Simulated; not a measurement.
An input:

```yaml
crystal:
  lattice:
    - [0.0, 2.5096383911, 2.5096383911]
    - [2.5096383911, 0.0, 2.5096383911]
    - [2.5096383911, 2.5096383911, 0.0]
  atoms:
    - { symbol: Ni, position: [0.125, 0.125, 0.125] }
    - { symbol: Ni, position: [0.875, 0.875, 0.875] }
hamiltonian:
  xc: rpbe
  pseudopotentials:
    kind: paw
    paw:
      Ni: "pseudopotentials/Ni.paw"
basis:
  ecutwfc: 420
  fft_grid_basis: typed
kpoints:
  mp_grid: { grid: [12, 12, 12], shift: [0, 0, 0] }
magnetization:
  spin_polarized: false
scf:
  occupations: { method: fermi_dirac, width: 0.1 }
  lower_state_search: "off"
output:
  stress: true
```

Terminal output

```
Engine: dft, aarch64-unknown-linux-gnu
Pseudopotentials: kind: paw
Pseudopotential: Ni, paw, valence charge 18, recommended cutoff 420 eV (normal) 
Functional definition: RPBE
  parameter kappa = 0.804
  parameter beta = 0.06672455060314922
  exchange = rpbe_x(kappa = kappa, mu = beta*pi^2/3)
  correlation = pbe_c(beta = beta)
Crystal: 2 atoms, lattice volume = 31.613 Å³
Basis set: ecut = 420 eV, 609 PW (Γ)
Bands: 22, of which v1, the nominal top of the filled ones, is band 18 counted from 1 (17 counted from 0)
Symmetry: 48 space group operations
Space group: Fd-3m (ITA 227), of the structure as read, at distance tolerance 3.2e-5 Å
k-points: 72 of 1728
Non-local potential: Ni, projectors of the file, l = 0: 3, l = 1: 2, l = 2: 3, l = 3: 1
PAW form: soft (Blöchl's): semilocal exchange-correlation on the pseudo side does not see the compensation charge
PAW frozen core: Ni, regenerated for the run's functional, and the local potential with it (the file was generated under x = pbe(κ = 0.804, μ = 0.2195149727645171), c = pbe(β = 0.06672455060314922))
PAW one-centre angular grid: Ni, 590 points (default); XC on 64 Gauss nodes
Initial density: superposition of atomic densities (neutral atoms: chi_scale 0, normalization atom), corrected by the library's trained network
Initial wavefunctions: pseudopotential atomic-orbital guess
Functional: x = rpbe, c = pbe(β = 0.06672455060314922)
SCF iter   1: F=—  HF=-11687.052297 eV  |F-HF|=—  |Δ(HF+E_count)|=         —  Δρ=1.70e-2  dr2=4.86e-2  ethr=1.77e-3  ⟨swp⟩=5.5  Hψ=6012  notcnv=0
SCF iter   2: F=—  HF=-11687.067246 eV  |F-HF|=—  |Δ(HF+E_count)|=   1.49e-2  Δρ=2.73e-2  dr2=1.23e-1  ethr=1.35e-4  ⟨swp⟩=2.0  Hψ=3520  notcnv=0
SCF iter   3: F=—  HF=-11687.046555 eV  |F-HF|=—  |Δ(HF+E_count)|=   2.07e-2  Δρ=4.96e-3  dr2=4.45e-3  ethr=1.35e-4  ⟨swp⟩=3.0  Hψ=3162  notcnv=0
SCF iter   4: F=—  HF=-11687.045773 eV  |F-HF|=—  |Δ(HF+E_count)|=   7.82e-4  Δρ=7.59e-4  dr2=1.12e-4  ethr=1.24e-5  ⟨swp⟩=2.0  Hψ=2354  notcnv=0
SCF iter   5: F=—  HF=-11687.045758 eV  |F-HF|=—  |Δ(HF+E_count)|=   1.54e-5  Δρ=5.24e-5  dr2=4.68e-7  ethr=3.12e-7  ⟨swp⟩=2.0  Hψ=2218  notcnv=0
SCF iter   6: F=—  HF=-11687.045758 eV  |F-HF|=—  |Δ(HF+E_count)|=   2.69e-7  Δρ=2.44e-6  dr2=1.70e-9  ethr=2.78e-10  ⟨swp⟩=5.0  Hψ=6233  notcnv=0
SCF iter   7: F=-11687.045758 eV  HF=-11687.045758 eV  |F-HF|=3.82e-11  |Δ(HF+E_count)|=   1.28e-9  Δρ=7.28e-7  dr2=1.14e-10  ethr=4.73e-12  ⟨swp⟩=2.0  Hψ=4923  notcnv=0
SCF 1 converged in 7 iterations: F = -11687.045758 eV  dr2 = 1.14e-10
SCF converged after 7 iterations
Free energy (F): -11687.045758 eV
Harris-Foulkes:  -11687.045758 eV  (|F-HF|=3.82e-11)
Internal energy: -11686.838094 eV  (E = F + TS)
E sigma→0 (E₀):  -11686.941926 eV
Entropy (-TS):   -0.207665 eV (-103.832 meV/atom)
Fermi energy:    11.178341 eV
--- Per-component energies (eV) ---
  E_band       = -814.142802
  E_kinetic    = 564.357730
  E_local      = -8778.008358  (includes V_loc(G=0)·N_el)
  E_nonlocal   = 1278.358816
  E_hartree    = 3698.315805
  E_xc         = -166.713416
  E_vxc        = -214.350926  (∫ρ·V_xc dr)
  E_paw        = -3275.960024  (= ΣΔE_a)
  E_vpaw       = -1061.131612  (= ΣTr[D̂ρ^β])
  E_aug_tail   = 0.001126  (compensation charges beyond the density's cutoff)
  E_ewald      = -5007.101081
  E_core_change = -0.088691  (= ΣΔE_core)
  E_smearing   = -0.207665  (= −TS)
  E_closure    = -0.000000  (closes the sum)
  Σ components = -11687.045758   (vs F -11687.045758, Δ=0.00e0)
--- Stress (GPa, compression-positive) ---
        8.130298       0.000000       0.000000
        0.000000       8.130298       0.000000
       -0.000000       0.000000       8.130298
  P = ⅓ Tr σ = 8.1303 GPa (81.303 kbar)
```

Cost: the RPBE equation of state behind this (2 atoms in its input) took 2.2 s of wall time on 2 threads of Arm Neoverse N1. The host was shared, and the program was a development build.
